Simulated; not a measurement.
These are results of DFT PBE, scalar-relativistic, plane waves, PAW, not measurements. Settings: cutoff 420 eV, Γ-centred meshes spaced at most about 0.3 Å⁻¹, and about 0.25 Å⁻¹ or finer for metals (2π included), Gaussian smearing. Spin is collinear in cells that carry moments; the others ran without spin or lost their moments.

These are static total energies at zero pressure.

Compare these two cells of TiSnTe3, each relaxed at this level.

A. (parallel moments up to 2.1 μB, small opposite ones on other atoms)

Space group Pm-3m (No. 221). a = 5.653 Å, b = 5.653 Å, c = 5.653 Å, α = 90.00°, β = 90.00°, γ = 90.00°
```json
{"atom": "Ti", "site": "1a", "symmetry": "m-3m", "x": "0.0000", "y": "0.0000", "z": "0.0000"}
{"atom": "Sn", "site": "1b", "symmetry": "m-3m", "x": "0.5000", "y": "0.5000", "z": "0.5000"}
{"atom": "Te", "site": "3c", "symmetry": "4/mm.m", "x": "0.0000", "y": "0.5000", "z": "0.5000"}
```

B. (no moments)

Space group Pm-3m (No. 221). a = 5.377 Å, b = 5.377 Å, c = 5.377 Å, α = 90.00°, β = 90.00°, γ = 90.00°
```tsv
atom	site	symmetry	x	y	z
Ti	1b	m-3m	0.5000	0.5000	0.5000
Sn	1a	m-3m	0.0000	0.0000	0.0000
Te	3c	4/mm.m	0.5000	0.5000	0.0000
```

Problem. Which arrangement of the elements on these sites is preferred, and by what margin?

Solution. B is lower, by 0.76 eV/atom. The two share one framework of sites and differ in which element sits where. A has the cubic perovskite type, space group Pm-3m (No. 221), 36.1 Å³/atom and no gap on its mesh; B has the cubic perovskite type, space group Pm-3m (No. 221), 31.1 Å³/atom and no gap. Counting Te atoms around Sn and Ti (those within 1.25 times the shortest such distance or 1.15 times the sum of covalent radii, 1.27 where that leaves under three; the shortest distance is added where it exceeds 1.18 times the sum of covalent radii), A has Ti 12 from 4.0 Å, Sn 6 and B has Ti 6, Sn 12 from 3.8 Å. Their magnetic states differ too. The denser one is the lower, and pressure would at first widen the difference. In A, around Ti lie 12 Te at 4.00 Å; around Sn lie 6 Te at 2.83 Å; Te is surrounded by 2 Sn at 2.83 Å, 4 Ti at 4.00 Å and 8 Te at 4.00 Å. In B, around Ti lie 6 Te at 2.69 Å; Sn is surrounded by 12 Te at 3.80 Å; around Te lie 2 Ti at 2.69 Å, 4 Sn at 3.80 Å and 8 Te at 3.80 Å. Both come from invented guesses.

Spin–orbit coupling, which can matter for Te, is left out. The magnetic state reached may not be the lowest.
